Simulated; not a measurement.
A relaxation of cell and atoms of Ba₂HfO₄ on the sites of Zr2FeS4 (No. 8) with a plane-wave code, at the level PBEsol. The start is a rough guess from atomic radii.

```yaml
crystal:
  lattice:
    - [6.35579642, -1.74609626, 0.0]
    - [6.35579642, 1.74609626, 0.0]
    - [-2.8024159, 0.0, 5.28611313]
  atoms:
    - { symbol: Ba, position: [0.49928895, 0.49928895, 0.5099582] }
    - { symbol: Ba, position: [0.99404564, 0.99404564, 0.98205074] }
    - { symbol: Hf, position: [0.31775618, 0.31775618, 0.65214708] }
    - { symbol: O, position: [0.62284956, 0.62284956, 0.95530226] }
    - { symbol: O, position: [0.12131354, 0.12131354, 0.45607287] }
    - { symbol: O, position: [0.37435987, 0.37435987, 0.04898996] }
    - { symbol: O, position: [0.86636039, 0.86636039, 0.52382889] }
kpoints:
  mp_grid: { grid: [6, 6, 4] }
hamiltonian:
  xc: pbesol
scf:
  occupations: { method: fermi_dirac, width: 0.03 }
relax:
  f_tol: 0.01
  cell: {}
  max_steps: 120
```

Of the 42 recorded frames of the trajectory, 20 are shown, each with positions in Å and forces in eV/Å. The last, and any step after a large change of cell, is solved on a basis re-selected at its cell; pressure is positive in compression.

Step 1: energy 0.0 meV/atom from step 1, largest force component 7.045 eV/Å, pressure +16.35 GPa
```xyz
7
Lattice="6.3558 -1.7461 0.0000 6.3558 1.7461 0.0000 -2.8024 0.0000 5.2861" Properties=species:S:1:pos:R:3:forces:R:3 pbc="T T T"
Ba    4.9176    0.0000    2.6957    4.3140    0.0000   -1.1451
Ba    9.8838    0.0000    5.1912    4.5071    0.0000    4.8006
Hf    2.2116    0.0000    3.4473   -7.0453    0.0000   -1.5181
O     5.2403    0.0000    5.0498   -1.5898    0.0000   -0.0066
O     0.2640    0.0000    2.4109    4.3141    0.0000    2.0561
O     4.6214    0.0000    0.2590   -0.4348    0.0000   -4.0458
O     9.5448    0.0000    2.7690   -4.0652    0.0000   -0.1413
```

Step 2: energy -616.9 meV/atom from step 1, largest force component 4.388 eV/Å, pressure +8.83 GPa
```xyz
7
Lattice="6.4306 -1.7921 -0.0290 6.4306 1.7921 -0.0290 -2.8595 0.0000 5.3696" Properties=species:S:1:pos:R:3:forces:R:3 pbc="T T T"
Ba    5.0866    0.0000    2.6640    1.1740    0.0000   -0.1198
Ba   10.1081    0.0000    5.3613    2.6745    0.0000    2.4103
Hf    2.0680    0.0000    3.4396   -2.9361    0.0000    0.0661
O     5.2286    0.0000    5.0886   -0.9070    0.0000   -1.3141
O     0.3548    0.0000    2.4907    2.3466    0.0000    1.9098
O     4.6663    0.0000    0.1210   -0.0160    0.0000   -4.3882
O     9.5030    0.0000    2.7819   -2.3361    0.0000    1.4358
```

Step 3: energy -890.5 meV/atom from step 1, largest force component 3.860 eV/Å, pressure +9.10 GPa
```xyz
7
Lattice="6.5542 -1.8190 -0.0162 6.5542 1.8190 -0.0162 -2.9034 0.0000 5.4201" Properties=species:S:1:pos:R:3:forces:R:3 pbc="T T T"
Ba    5.2198    0.0000    2.6294   -0.1220    0.0000    0.4417
Ba   10.4477    0.0000    5.5854    1.1117    0.0000    0.0841
Hf    2.0136    0.0000    3.4636    3.8604    0.0000    1.5656
O     5.3006    0.0000    5.0600   -0.6197    0.0000   -1.4571
O     0.4391    0.0000    2.6251   -3.3216    0.0000   -0.5672
O     4.7727    0.0000   -0.0660    0.1382    0.0000   -0.9668
O     9.5793    0.0000    2.9555   -1.0470    0.0000    0.8992
```

Step 4: energy -1017.0 meV/atom from step 1, largest force component 1.809 eV/Å, pressure +4.62 GPa
```xyz
7
Lattice="6.6758 -1.8403 -0.2232 6.6758 1.8403 -0.2232 -3.1291 0.0000 5.5940" Properties=species:S:1:pos:R:3:forces:R:3 pbc="T T T"
Ba    5.1697    0.0000    2.4554    0.2501    0.0000    0.5741
Ba   10.5671    0.0000    5.4173    0.8281    0.0000   -0.2695
Hf    2.0193    0.0000    3.4083    0.9398    0.0000    1.8086
O     5.1678    0.0000    4.8485   -0.7288    0.0000   -1.0099
O     0.2789    0.0000    2.8038   -1.5521    0.0000   -0.5050
O     4.9971    0.0000   -0.2998    0.4583    0.0000   -0.7168
O     9.5644    0.0000    2.7661   -0.1955    0.0000    0.1186
```

Step 5: energy -1085.3 meV/atom from step 1, largest force component 0.716 eV/Å, pressure +1.05 GPa
```xyz
7
Lattice="6.8518 -1.8505 -0.3520 6.8518 1.8505 -0.3520 -3.3139 0.0000 5.8020" Properties=species:S:1:pos:R:3:forces:R:3 pbc="T T T"
Ba    5.2635    0.0000    2.3959    0.2099    0.0000    0.5990
Ba   10.8244    0.0000    5.3750    0.7085    0.0000   -0.3245
Hf    1.9954    0.0000    3.5293    0.2764    0.0000    0.2778
O     5.1305    0.0000    4.7436   -0.7160    0.0000   -0.6048
O     0.2081    0.0000    2.9005   -0.6205    0.0000   -0.4770
O     5.2376    0.0000   -0.4262    0.2199    0.0000    0.7149
O     9.6782    0.0000    2.7622   -0.0780    0.0000   -0.1860
```

Step 6: energy -1126.6 meV/atom from step 1, largest force component 0.466 eV/Å, pressure +0.09 GPa
```xyz
7
Lattice="6.7754 -1.8715 -0.4631 6.7754 1.8715 -0.4631 -3.3726 0.0000 5.9711" Properties=species:S:1:pos:R:3:forces:R:3 pbc="T T T"
Ba    5.1559    0.0000    2.3275    0.2002    0.0000   -0.4364
Ba   10.8149    0.0000    5.2642    0.0823    0.0000    0.2614
Hf    1.8734    0.0000    3.6937    0.1208    0.0000    0.0282
O     4.9222    0.0000    4.5902   -0.4659    0.0000    0.0372
O     0.1205    0.0000    2.8807    0.0351    0.0000   -0.0237
O     5.2202    0.0000   -0.4188    0.0432    0.0000    0.4412
O     9.4083    0.0000    2.7978   -0.0156    0.0000   -0.3081
```

Question: How does the relaxation go on, and where does it end?

Answer: The middle of the trajectory is left out here.
Step 7: energy -1149.3 meV/atom from step 1, largest force component 0.822 eV/Å, pressure -0.59 GPa
```xyz
7
Lattice="6.6621 -1.8734 -0.5075 6.6621 1.8734 -0.5075 -3.3596 0.0000 6.0927" Properties=species:S:1:pos:R:3:forces:R:3 pbc="T T T"
Ba    5.0558    0.0000    2.2786    0.1912    0.0000   -0.2508
Ba   10.6429    0.0000    5.3301    0.2203    0.0000   -0.1082
Hf    1.8434    0.0000    3.8108    0.8222    0.0000   -0.0385
O     4.6546    0.0000    4.5179   -0.6921    0.0000    0.4226
O     0.1179    0.0000    2.9459   -0.1859    0.0000   -0.1677
O     5.1671    0.0000   -0.4117   -0.1079    0.0000    0.4580
O     9.2272    0.0000    2.8285   -0.2479    0.0000   -0.3151
```

Step 8: energy -1183.3 meV/atom from step 1, largest force component 1.029 eV/Å, pressure -1.25 GPa
```xyz
7
Lattice="6.5577 -1.8784 -0.5275 6.5577 1.8784 -0.5275 -3.3301 0.0000 6.1407" Properties=species:S:1:pos:R:3:forces:R:3 pbc="T T T"
Ba    5.0048    0.0000    2.2646    0.2145    0.0000   -0.1858
Ba   10.4838    0.0000    5.3664    0.2516    0.0000   -0.0597
Hf    1.8669    0.0000    3.8585    1.0289    0.0000    0.7739
O     4.3751    0.0000    4.4844   -0.8205    0.0000    0.2238
O     0.1379    0.0000    2.9637   -0.0937    0.0000   -0.0874
O     5.0979    0.0000   -0.3666   -0.1762    0.0000   -0.5035
O     9.0714    0.0000    2.7753   -0.4047    0.0000   -0.1612
```

Step 9: energy -1220.0 meV/atom from step 1, largest force component 0.875 eV/Å, pressure -0.33 GPa
```xyz
7
Lattice="6.4587 -1.8831 -0.5503 6.4587 1.8831 -0.5503 -3.3054 0.0000 6.1631" Properties=species:S:1:pos:R:3:forces:R:3 pbc="T T T"
Ba    4.9623    0.0000    2.2326    0.2659    0.0000   -0.0258
Ba   10.3330    0.0000    5.3749    0.3008    0.0000   -0.0560
Hf    1.9038    0.0000    3.8929    0.8753    0.0000    0.5990
O     4.1024    0.0000    4.4329   -0.4324    0.0000    0.1596
O     0.1637    0.0000    2.9751   -0.4393    0.0000   -0.3193
O     5.0171    0.0000   -0.3534   -0.2201    0.0000   -0.1855
O     8.9056    0.0000    2.7110   -0.3505    0.0000   -0.1719
```

Step 10 (rejected): energy -1204.7 meV/atom from step 1, largest force component 2.613 eV/Å, pressure +2.43 GPa
```xyz
7
Lattice="6.3624 -1.8998 -0.5746 6.3624 1.8998 -0.5746 -3.2832 0.0000 6.1375" Properties=species:S:1:pos:R:3:forces:R:3 pbc="T T T"
Ba    4.9541    0.0000    2.1902    0.2400    0.0000   -0.0291
Ba   10.2372    0.0000    5.3244    0.2617    0.0000    0.3444
Hf    1.9540    0.0000    3.9039   -2.4117    0.0000   -0.3025
O     3.8292    0.0000    4.3683    2.6125    0.0000    0.6443
O     0.1736    0.0000    2.9125   -0.4840    0.0000   -0.4717
O     4.9021    0.0000   -0.3167   -0.1088    0.0000   -0.1611
O     8.6989    0.0000    2.5930   -0.1103    0.0000   -0.0246
```

Step 33 (rejected): energy -1380.9 meV/atom from step 1, largest force component 1.125 eV/Å, pressure +2.69 GPa
```xyz
7
Lattice="6.1009 -2.0589 -0.5133 6.1009 2.0589 -0.5133 -3.1169 0.0000 5.8611" Properties=species:S:1:pos:R:3:forces:R:3 pbc="T T T"
Ba    5.1878    0.0000    1.9802   -0.2110    0.0000    0.1382
Ba   10.4936    0.0000    4.8236    0.0277    0.0000    0.1009
Hf    1.7339    0.0000    3.9251   -0.3917    0.0000    1.1249
O     3.7155    0.0000    4.1564    0.8654    0.0000   -0.1272
O     0.4419    0.0000    2.4256   -0.5063    0.0000   -0.9315
O     3.9143    0.0000   -0.2014    0.2173    0.0000   -0.2689
O     7.9632    0.0000    3.1903   -0.0016    0.0000   -0.0364
```

Step 34: energy -1392.0 meV/atom from step 1, largest force component 0.026 eV/Å, pressure +0.05 GPa
```xyz
7
Lattice="6.0882 -2.0935 -0.5580 6.0882 2.0935 -0.5580 -3.1485 0.0000 5.9215" Properties=species:S:1:pos:R:3:forces:R:3 pbc="T T T"
Ba    5.1674    0.0000    1.9825    0.0089    0.0000    0.0003
Ba   10.4181    0.0000    4.7786   -0.0013    0.0000   -0.0118
Hf    1.6901    0.0000    3.9668    0.0111    0.0000   -0.0216
O     3.7165    0.0000    4.1165    0.0118    0.0000    0.0223
O     0.4336    0.0000    2.3703   -0.0256    0.0000   -0.0027
O     3.9253    0.0000   -0.2375   -0.0015    0.0000    0.0045
O     7.8719    0.0000    3.2328   -0.0036    0.0000    0.0091
```

Step 35: energy -1391.9 meV/atom from step 1, largest force component 0.002 eV/Å, pressure 0.00 GPa
```xyz
7
Lattice="6.0909 -2.0941 -0.5558 6.0909 2.0941 -0.5558 -3.1479 0.0000 5.9184" Properties=species:S:1:pos:R:3:forces:R:3 pbc="T T T"
Ba    5.1707    0.0000    1.9833    0.0022    0.0000    0.0011
Ba   10.4259    0.0000    4.7795   -0.0019    0.0000   -0.0006
Hf    1.6933    0.0000    3.9640   -0.0008    0.0000    0.0012
O     3.7201    0.0000    4.1214    0.0000    0.0000    0.0002
O     0.4302    0.0000    2.3710   -0.0006    0.0000   -0.0001
O     3.9281    0.0000   -0.2376    0.0003    0.0000   -0.0005
O     7.8781    0.0000    3.2317    0.0007    0.0000   -0.0011
```

Step 36: energy -1411.5 meV/atom from step 1, largest force component 0.004 eV/Å, pressure +0.83 GPa
```xyz
7
Lattice="6.0909 -2.0941 -0.5558 6.0909 2.0941 -0.5558 -3.1479 0.0000 5.9184" Properties=species:S:1:pos:R:3:forces:R:3 pbc="T T T"
Ba    5.1707    0.0000    1.9833    0.0011    0.0000    0.0019
Ba   10.4259    0.0000    4.7795   -0.0020    0.0000    0.0007
Hf    1.6933    0.0000    3.9640   -0.0001    0.0000   -0.0003
O     3.7201    0.0000    4.1214   -0.0020    0.0000   -0.0020
O     0.4302    0.0000    2.3710    0.0025    0.0000    0.0002
O     3.9281    0.0000   -0.2376   -0.0016    0.0000    0.0031
O     7.8781    0.0000    3.2317    0.0021    0.0000   -0.0037
```

Step 37: energy -1413.5 meV/atom from step 1, largest force component 0.086 eV/Å, pressure -0.13 GPa
```xyz
7
Lattice="6.0370 -2.1237 -0.6619 6.0370 2.1237 -0.6619 -3.2123 0.0000 6.0380" Properties=species:S:1:pos:R:3:forces:R:3 pbc="T T T"
Ba    5.0964    0.0000    1.9252    0.0047    0.0000    0.0787
Ba   10.2298    0.0000    4.6569   -0.0681    0.0000    0.0313
Hf    1.6059    0.0000    3.9907    0.0494    0.0000   -0.0863
O     3.6244    0.0000    4.1055    0.0668    0.0000   -0.0278
O     0.3825    0.0000    2.3807   -0.0100    0.0000   -0.0661
O     3.9044    0.0000   -0.3297   -0.0164    0.0000    0.0308
O     7.7271    0.0000    3.1726   -0.0261    0.0000    0.0387
```

Step 38: energy -1414.0 meV/atom from step 1, largest force component 0.009 eV/Å, pressure -0.04 GPa
```xyz
7
Lattice="6.0312 -2.1262 -0.6497 6.0312 2.1262 -0.6497 -3.1997 0.0000 6.0150" Properties=species:S:1:pos:R:3:forces:R:3 pbc="T T T"
Ba    5.1007    0.0000    1.9387    0.0049    0.0000   -0.0009
Ba   10.2186    0.0000    4.6619   -0.0014    0.0000   -0.0052
Hf    1.6141    0.0000    3.9772   -0.0045    0.0000    0.0094
O     3.6334    0.0000    4.0909   -0.0024    0.0000    0.0027
O     0.3914    0.0000    2.3661   -0.0011    0.0000    0.0031
O     3.8993    0.0000   -0.3187    0.0043    0.0000   -0.0081
O     7.7220    0.0000    3.1835    0.0004    0.0000   -0.0013
```

Step 39: energy -1414.0 meV/atom from step 1, largest force component 0.002 eV/Å, pressure 0.00 GPa
```xyz
7
Lattice="6.0303 -2.1264 -0.6483 6.0303 2.1264 -0.6483 -3.1980 0.0000 6.0116" Properties=species:S:1:pos:R:3:forces:R:3 pbc="T T T"
Ba    5.1013    0.0000    1.9388   -0.0003    0.0000    0.0002
Ba   10.2178    0.0000    4.6609    0.0000    0.0000    0.0002
Hf    1.6146    0.0000    3.9757    0.0002    0.0000   -0.0003
O     3.6337    0.0000    4.0906   -0.0021    0.0000   -0.0001
O     0.3910    0.0000    2.3654    0.0013    0.0000    0.0018
O     3.8985    0.0000   -0.3175    0.0012    0.0000   -0.0022
O     7.7220    0.0000    3.1824   -0.0003    0.0000    0.0004
```

Step 40: energy -1414.9 meV/atom from step 1, largest force component 0.002 eV/Å, pressure +0.03 GPa
```xyz
7
Lattice="6.0303 -2.1264 -0.6483 6.0303 2.1264 -0.6483 -3.1980 0.0000 6.0116" Properties=species:S:1:pos:R:3:forces:R:3 pbc="T T T"
Ba    5.1013    0.0000    1.9388   -0.0003    0.0000    0.0005
Ba   10.2178    0.0000    4.6609   -0.0003    0.0000    0.0003
Hf    1.6146    0.0000    3.9757    0.0011    0.0000   -0.0021
O     3.6337    0.0000    4.0906   -0.0024    0.0000   -0.0004
O     0.3910    0.0000    2.3654    0.0017    0.0000    0.0019
O     3.8985    0.0000   -0.3175    0.0003    0.0000   -0.0006
O     7.7220    0.0000    3.1824   -0.0002    0.0000    0.0005
```

Step 41: energy -1414.9 meV/atom from step 1, largest force component 0.001 eV/Å, pressure -0.01 GPa
```xyz
7
Lattice="6.0230 -2.1292 -0.6583 6.0230 2.1292 -0.6583 -3.2032 0.0000 6.0211" Properties=species:S:1:pos:R:3:forces:R:3 pbc="T T T"
Ba    5.0919    0.0000    1.9337    0.0004    0.0000    0.0003
Ba   10.1947    0.0000    4.6484   -0.0002    0.0000   -0.0003
Hf    1.6060    0.0000    3.9762    0.0004    0.0000   -0.0009
O     3.6241    0.0000    4.0875   -0.0002    0.0000    0.0003
O     0.3859    0.0000    2.3648   -0.0001    0.0000    0.0003
O     3.8950    0.0000   -0.3265    0.0001    0.0000   -0.0002
O     7.7051    0.0000    3.1750   -0.0003    0.0000    0.0004
```

Step 42: energy -1415.0 meV/atom from step 1, largest force component 0.001 eV/Å, pressure -0.01 GPa
```xyz
7
Lattice="6.0230 -2.1292 -0.6583 6.0230 2.1292 -0.6583 -3.2032 0.0000 6.0211" Properties=species:S:1:pos:R:3:forces:R:3 pbc="T T T"
Ba    5.0919    0.0000    1.9337    0.0004    0.0000    0.0003
Ba   10.1947    0.0000    4.6484   -0.0002    0.0000   -0.0003
Hf    1.6060    0.0000    3.9762    0.0005    0.0000   -0.0011
O     3.6241    0.0000    4.0875   -0.0003    0.0000    0.0003
O     0.3859    0.0000    2.3648    0.0000    0.0000    0.0003
O     3.8950    0.0000   -0.3265   -0.0001    0.0000    0.0000
O     7.7051    0.0000    3.1750   -0.0003    0.0000    0.0004
```

The walk took 38 steps and changed the volume by +24.0 %. The last SCF, on a fresh basis, lies 1415 meV an atom below the first. At the end: it is orthorhombic, Imm2 (No. 44); conventional cell a = 4.258 Å, b = 10.016 Å, c = 6.820 Å, 20.78 Å³ an atom. Ba is surrounded by 5 O at 2.51–2.89 Å; Hf is surrounded by 5 O at 1.95–2.14 Å; O is surrounded by 1 Hf at 2.02 Å and 3 Ba at 2.51–2.61 Å; O is surrounded by 1 Hf at 1.95 Å and 2 Ba at 2.56 Å; O is surrounded by 2 Hf at 2.14 Å and 2 Ba at 2.89 Å.

Command: `dft run input.yaml --threads 4 --pin off --max-ram 4608MiB --backend cpu --events-out ev --progress --plain --runs-dir out`. It took 5.6 min on 4 threads of Arm Neoverse V1 (shared host); peak host memory 0.64 GiB.

Spin-unpolarised throughout. Whether this structure exists isn't addressed.
